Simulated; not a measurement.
MoP, 2 atoms in the cell. Symmetry: P4/mmm, No. 123, tetragonal system. Conventional cell: a = 3.519 Å, b = 3.519 Å, c = 2.541 Å, α = 90.00°, β = 90.00°, γ = 90.00°. Mo (site symmetry 4/mmm) is surrounded by 4 P at 2.49 Å and 2 Mo at 2.54 Å. Around P (site symmetry 4/mmm) lie 4 Mo at 2.49 Å and 2 P at 2.54 Å. The cell was built by a generator and needn't be a form met in nature.

```yaml
Program: an electronic-structure code
Task: phonons
Functional: PBE
Potentials_or_basis: all-electron LAPW, scalar-relativistic
Cutoff: 288 eV (chosen from the basis error)
Basis_error_allowed: 0.002 eV/atom
k_mesh: 8 × 8 × 10
Occupations: fermi-dirac, width 0.05 eV
Spin: no spin polarisation
```

Potentials or basis: all-electron LAPW, scalar-relativistic.

The run is started by

```console
$ dft run input.yaml --threads 1 --pin off --max-ram 3072MiB --backend cpu --events-out ev --progress --plain --runs-dir out
```

Hardware: 1 thread of Arm Neoverse V1, on a shared host.

Q: Estimate the wall time of this run.

A: It took 2.8 min on 1 thread of Arm Neoverse V1 (shared host), peak memory 0.54 GiB. Counts: scf iterations 27, plane waves 347, k points 90, bands 26.
